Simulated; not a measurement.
# What a change of settings does to a run on YbS

The cell was built from the rocksalt type and relaxed in the same program; it needn't be a known or the stable phase. The listed cell was then made from it by scaling, straining or moving an atom.

First run: DFT, PBE, PAW with the program's default frozen-core files, scalar-relativistic.

Command: `dft run input.yaml --threads 1 --pin off --max-ram 2048MiB --backend cpu --events-out ev --progress --plain --runs-dir out` The run took 6.9 s on 1 thread of Arm Neoverse V1, with other jobs on the host, peak memory 0.41 GiB.

```yaml
crystal:
  lattice:
    - [0.0, 2.8134124222, 2.8134124222]
    - [2.8134124222, 0.0, 2.8134124222]
    - [2.8134124222, 2.8134124222, 0.0]
  atoms:
    - { symbol: Yb, position: [0.0, 0.0, 0.0] }
    - { symbol: S, position: [0.5, 0.5, 0.5] }
kpoints:
  mp_grid: { grid: [13, 13, 13] }
scf:
  occupations: { method: fermi_dirac, width: 0.08 }
hamiltonian:
  xc: pbe
  pseudopotentials: { kind: paw }
output:
  forces: true
  stress: true
  eigenvalues: true
  efg: { contact_densities: true }
```

Result: converged; pressure -1.41 GPa; no gap on the k mesh; 8 SCF iterations.

Semilocal functionals without a Hubbard term describe localised f shells poorly; where the shell is localised, the real material differs.

No spin–orbit coupling, which matters for the heavy atoms here.

The input is then changed:

```diff
@@ -10,5 +10,5 @@
   mp_grid: { grid: [13, 13, 13] }
 scf:
-  occupations: { method: fermi_dirac, width: 0.08 }
+  occupations: { method: tetrahedron }
 hamiltonian:
   xc: pbe
@@ -19,3 +19,4 @@
   eigenvalues: true
   efg: { contact_densities: true }
+accuracy: high
```

Task: Predict the outcome of the changed run.

Result: It converged; energy at zero smearing -1.1 meV/atom from the first run; pressure -1.38 GPa; no gap on the k mesh; 14 SCF iterations.

The results part of its log:

```
SCF 1 converged in 14 iterations: F = -14701.318512 eV  dr2 = 3.57e-13
  greatest PAW one-centre occupation: 0.996 electrons in one spin orbital (limit 2), on the Yb atom at site 0 (counted from 0), in its partial waves of l = 0
SCF converged after 14 iterations
Stability not checked: this state was not tested for a lower state beside it, because cold or Methfessel-Paxton smearing, or corrected tetrahedra, fill the levels in a way that the test cannot read (fill_not_monotonic; see scf.lower_state_search)
Free energy (F): -14701.318512 eV
Harris-Foulkes:  -14701.318512 eV  (|F-HF|=0.00e0)
Internal energy: -14701.318462 eV  (E = F + TS)
E sigma→0 (E₀):  -14701.318512 eV
Entropy (-TS):   -0.000050 eV (-0.025 meV/atom)
Fermi energy:    12.395361 eV
--- Per-component energies (eV) ---
  E_band       = 69.779004
  E_kinetic    = 465.299441
  E_local      = -6278.478840  (includes V_loc(G=0)·N_el)
  E_nonlocal   = 576.551033
  E_hartree    = 2743.705120
  E_xc         = -263.002019
  E_vxc        = -294.272773  (∫ρ·V_xc dr)
  E_paw        = -7953.469877  (= ΣΔE_a)
  E_vpaw       = 113.269945  (= ΣTr[D̂ρ^β])
  E_aug_tail   = 0.000005  (compensation charges beyond the density's cutoff)
  E_ewald      = -3991.923324
  E_smearing   = -0.000050  (= −TS)
  E_closure    = 0.000000  (closes the sum)
  Σ components = -14701.318512   (vs F -14701.318512, Δ=0.00e0)
--- Forces (eV/Å), atoms counted from 1 ---
  atom   1  Yb    -0.00000000     0.00000000     0.00000000
  atom   2  S      0.00000000     0.00000000     0.00000000
  max |Σ_I F_I| component: 2.20e-30 eV/Å
--- Stress (GPa, compression-positive) ---
       -1.379317       0.000000      -0.000000
       -0.000000      -1.379317      -0.000000
        0.000000      -0.000000      -1.379317
  P = ⅓ Tr σ = -1.3793 GPa (-13.793 kbar)
--- PAW observables at the nuclei: V_zz in 10²¹ V/m², potentials from the cell's mean, atoms counted from 1 ---
  atom   1  Yb V_zz =    +0.000000   η = 0.0000   by run symmetry: forbidden
            electrostatic potential = -13560.837810 V   contact ρ = 6428901.616761 e/Å³
  atom   2  S  V_zz =    +0.000000   η = 0.0000   by run symmetry: forbidden
            electrostatic potential = -1637.962638 V   contact ρ = 19764.130434 e/Å³
--- Band table (eV; the first three rows and the last of 84) ---
  k-point 0: bands = ["-39.0568", "-11.4037", "-11.4037", "-11.4037", "-1.7949", "9.5833", "9.5833", "9.5833", "12.0753", "12.1894", "12.1894", "12.1894", "12.4437", "12.4437", "12.4437", "13.6116", "14.0570", "14.0570", "14.0570"]
  k-point 1: bands = ["-39.0564", "-11.4189", "-11.4049", "-11.4049", "-1.7385", "9.2872", "9.4921", "9.4921", "12.0738", "12.1806", "12.1806", "12.1896", "12.3652", "12.3942", "12.3942", "13.8687", "14.1879", "14.1879", "14.2249"]
  k-point 2: bands = ["-39.0553", "-11.4606", "-11.4083", "-11.4083", "-1.5790", "8.6035", "9.2582", "9.2582", "12.0684", "12.1593", "12.1593", "12.1901", "12.2682", "12.3024", "12.3024", "14.0194", "14.5375", "14.5375", "15.0363"]
  k-point 83: bands = ["-39.0479", "-11.5501", "-11.5295", "-11.4878", "-0.8942", "7.7392", "8.1519", "8.1534", "12.0762", "12.0862", "12.1302", "12.1316", "12.1522", "12.1785", "12.2051", "14.6313", "15.3031", "16.0477", "17.7905"]
```
